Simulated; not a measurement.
The cell is Ga4Sb3P as one 8-atom ordering (P-43m) on the zincblende lattice; cell and atoms were relaxed with r2SCAN. Space group P-43m (No. 215), cubic; a = 5.961 Å in the conventional setting, 26.48 Å³ an atom. P is surrounded by 4 Ga at 2.44 Å; Ga is surrounded by 1 P at 2.44 Å and 3 Sb at 2.63 Å; Sb is surrounded by 4 Ga at 2.63 Å.

```
P Ga Sb
1.0
     5.96131    0.00000    0.00000
     0.00000    5.96131    0.00000
     0.00000    0.00000    5.96131
P Ga Sb
1 4 3
Direct
  0.00000 0.00000 0.00000
  0.76372 0.76372 0.76372
  0.23628 0.23628 0.76372
  0.23628 0.76372 0.23628
  0.76372 0.23628 0.23628
  0.50000 0.50000 0.00000
  0.50000 0.00000 0.50000
  0.00000 0.50000 0.50000
```

The questions ask for values computed with a PAW code on this geometry. Values at 0 K without nuclear motion; no magnetic order is allowed, and the phase may be a hypothetical one.

**Question.** What gap does PBE give, and where are the band edges?

**Answer.** With PBE the bands overlap by 0.03 eV (counted from 1, band 51 peaks at Γ and band 52 bottoms out at R): no gap.

**Question.** Estimate the gap with PBE+SOC on 4×4×4.

**Answer.** With PBE+SOC the bands overlap by 0.21 eV (counted from 1, band 102 peaks at Γ and band 103 bottoms out at R): no gap.

**Question.** Estimate the gap with r2SCAN on 4×4×4.

**Answer.** The r2SCAN gap is indirect, 0.22 eV (Γ to R), below the direct gap of 0.48 eV at Γ.

**Question.** Estimate the gap with HSE06 on 4×4×4.

**Answer.** The HSE06 gap is indirect, 0.55 eV (Γ to R), below the direct gap of 0.83 eV at Γ.

Only the levels marked +SOC include spin-orbit coupling.

Overlapping bands make a metal at that level, for which these meshes are coarse; small forces, stresses and energy differences are uncertain. A small overlap in a semilocal functional can be an artefact that a hybrid or GW lifts.

The meshes of the hybrids are coarse, so their gaps aren't converged to the digits shown.

Time and hardware: 6 timed runs behind this (inputs of 8 atoms) took 7 s to 2.5 min of wall time each (median 20 s), on 4 threads of Arm Neoverse V2. For example: r2SCAN single point, 7 s; PBE relaxation, 12 s; PBE band structure, 12 s; r2SCAN relaxation, 28 s; HSE06 single point, 2.5 min. Launch command: `dft run input.yaml --threads 4 --pin off --max-ram 6451MiB --backend cpu --events-out ev --progress --plain --runs-dir out`. The times give a sense of scale, and aren't a controlled comparison. The hosts were shared, so the times are rough. The program was a development build.
